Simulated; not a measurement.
Input and output of a single-point calculation on wurtzite CdTe (r2SCAN+SOC). The cell was relaxed with r2SCAN and then strained (epitaxial +1.0 % in the xy plane, free normal strain -0.81 %), with the atoms relaxed again with r2SCAN; k points keep the names of the unstrained zone.

Input file:
```yaml
crystal:
  lattice:
    - [4.6804494724, 0.0, 0.0]
    - [-2.3402247362, 4.0533881443, 0.0]
    - [0.0, 0.0, 7.5344183498]
  atoms:
    - { symbol: Cd, position: [0.3333333333, 0.6666666667, -0.0015373488] }
    - { symbol: Cd, position: [0.6666666667, 0.3333333333, 0.4984626512] }
    - { symbol: Te, position: [0.3333333333, 0.6666666667, 0.3765373488] }
    - { symbol: Te, position: [0.6666666667, 0.3333333333, 0.8765373488] }
kpoints:
  mp_grid: { grid: [6, 6, 4] }
  band_path:
    path:
      - [0.0, 0.0, 0.0]
      - [0.5, 0.0, 0.0]
      - [0.3333333333, 0.3333333333, 0.0]
      - [0.0, 0.0, 0.5]
      - [0.5, 0.0, 0.5]
      - [0.3333333333, 0.3333333333, 0.5]
    npoints: 1
hamiltonian:
  xc: r2scan
scf:
  occupations: { method: fermi_dirac, width: 0.02 }
  n_extra_bands: 10
magnetization:
  noncollinear: true
  spin_orbit: true
output:
  forces: true
  stress: true
  eigenvalues: true
  write_density: true
  write_potential: true
  elf: true
  volumetric_format: npy
```

It took 11 s on 1 × NVIDIA H100 80GB HBM3 with 2 threads of AMD EPYC 7R13 Processor (Zen 3), on a shared host; peak host memory 1.5 GiB.

Abridged output:
```
Functional definition: r2SCAN
Crystal: 4 atoms, lattice volume = 142.941 Å³
Basis set: ecut = 500 eV, 3669 PW (Γ)
Bands: 82, of which v1, the nominal top of the filled ones, is band 72 counted from 1 (71 counted from 0)
Symmetry: 12 space group operations + 12 with time reversal
Magnetic group: BNS 186.204 (UNI 1434)
k-points: 21 of 144 (time reversal used)
SCF iter   1: HF=-30489.222489 eV  Δρ=2.40e-2  dr2=5.60e-1
preconditioner: auto → Resta (q_TF=auto, 2.434 Å⁻¹)  ε∞=3.9  [insulator: Δε(μ)=0.725 eV  σ=0.020 eV  ℏωp=18.6 eV]
SCF iter   2: HF=-30489.260538 eV  Δρ=1.64e-2  dr2=2.62e-1
SCF iter   3: HF=-30489.303388 eV  Δρ=3.89e-3  dr2=2.10e-2
SCF iter   4: HF=-30489.309618 eV  Δρ=6.01e-4  dr2=5.68e-4
SCF iter   5: HF=-30489.310672 eV  Δρ=2.63e-4  dr2=1.21e-4
SCF iter   6: HF=-30489.309239 eV  Δρ=9.62e-5  dr2=1.12e-5
SCF iter   7: HF=-30489.310857 eV  Δρ=2.13e-5  dr2=9.29e-7
SCF iter   8: HF=-30489.310858 eV  Δρ=3.86e-6  dr2=2.57e-8
SCF 1 converged in 8 iterations: F = -30489.310858 eV  dr2 = 2.57e-8
Free energy (F): -30489.310858 eV
Fermi energy:    7.272692 eV
--- Stress (GPa, compression-positive) ---
       -0.720363       0.000000       0.000000
        0.000000      -0.720363       0.000000
        0.000000       0.000000       0.002961
  P = ⅓ Tr σ = -0.4793 GPa (-4.793 kbar)
--- Band table (eV; the first three rows and the last of 21) ---
  k-point 0: bands = […, 5.9639, 5.9639, 5.9976, 5.9976, 6.7885, 6.7885, 6.8040, 6.8040, 7.7338, 7.7338, 8.4297, 8.4297, 11.3375, 11.3375, …]
  k-point 1: bands = […, 5.5974, 5.5974, 6.1018, 6.1018, 6.2107, 6.2107, 6.6590, 6.6590, 8.5689, 8.5689, 8.6121, 8.6121, 11.4227, 11.4227, …]
  k-point 2: bands = […, 5.8595, 5.8595, 5.8595, 5.8595, 6.3680, 6.3680, 6.3680, 6.3680, 8.8705, 8.8705, 8.8705, 8.8705, 11.8283, 11.8283, …]
  k-point 20: bands = […, 4.0247, 4.0247, 4.3447, 4.3447, 5.4531, 5.4531, 5.5966, 5.5966, 9.8356, 9.8356, 9.9428, 9.9428, 11.9023, 11.9023, …]
```

The rows of the band table are 0: (0, 0, 0) = Γ, 1: (0, 0, 1/4), 2: (0, 0, -1/2) = A, 20: (1/3, 1/3, -1/2) = H.

The file bands.tsv (bands near the Fermi energy, numbered from 0, rounded):
```tsv
# k_distance	band_62	band_63	band_64	band_65	band_66	band_67	band_68	band_69	band_70	band_71	band_72	band_73	band_74	band_75	band_76	band_77	band_78	band_79
# fermi_ev = 7.272692
# [0, 0, 0] at k_distance = 0.000000
# [0.5, 0, 0] at k_distance = 0.775053
# [0.3333333333, 0.3333333333, 0] at k_distance = 1.222531
# [0, 0, 0.5] at k_distance = 2.209853
# [0.5, 0, 0.5] at k_distance = 2.984906
# [0.3333333333, 0.3333333333, 0.5] at k_distance = 3.432383
# levels_relative_to = fermi_ev
0.000	-1.776	-1.776	-1.309	-1.309	-1.275	-1.275	-0.484	-0.484	-0.469	-0.469	0.461	0.461	1.157	1.157	4.065	4.065	4.315	4.315
0.775	-4.329	-4.329	-3.292	-3.292	-2.504	-2.504	-2.088	-2.088	-1.401	-1.401	1.980	1.980	2.346	2.346	3.741	3.741	4.900	4.900
1.223	-4.408	-4.408	-3.647	-3.647	-2.708	-2.615	-2.615	-2.437	-2.237	-2.237	3.040	3.040	3.351	3.791	3.847	3.847	5.915	5.930
2.210	-3.304	-3.304	-1.413	-1.413	-1.413	-1.413	-0.905	-0.905	-0.905	-0.905	1.598	1.598	1.598	1.598	4.556	4.556	4.556	4.556
2.985	-4.894	-4.894	-2.233	-2.233	-2.233	-2.233	-1.831	-1.831	-1.831	-1.831	1.921	1.921	1.921	1.921	3.493	3.493	3.493	3.493
3.432	-4.730	-4.730	-3.248	-3.248	-2.928	-2.928	-1.820	-1.820	-1.676	-1.676	2.563	2.563	2.670	2.670	4.630	4.630	4.784	4.784
```
In order the rows are Γ, M, K, A, L, H.

Planar averages along the third cell vector, from rho_z.tsv and v_z.tsv (valence density with its augmentation; electrostatic potential energy of an electron, of which only differences have a meaning):
```csv
z (Å),ρ (e/Å³),v_es (eV)
0.00,1.200,2.82
0.38,0.647,5.47
0.63,0.258,7.17
1.00,0.072,9.67
1.26,0.056,10.44
1.63,0.075,10.28
1.88,0.112,8.97
2.26,0.272,6.92
2.64,0.728,7.77
2.89,0.884,7.10
3.26,0.850,3.11
3.52,1.064,1.81
3.89,1.095,3.76
4.14,0.647,5.47
4.52,0.154,8.07
4.77,0.072,9.67
5.15,0.058,10.56
5.53,0.091,9.79
5.78,0.140,8.01
6.15,0.405,7.02
6.40,0.728,7.77
6.78,0.868,5.90
7.03,0.850,3.11
7.41,1.179,2.07
```

r2SCAN+SOC gives a direct gap of 0.93 eV at Γ. Edges are sought over the mesh and the listed points. The mean pressure at these positions is -0.48 GPa, compression counted positive.

Non-magnetic throughout. Whether this structure exists isn't addressed.
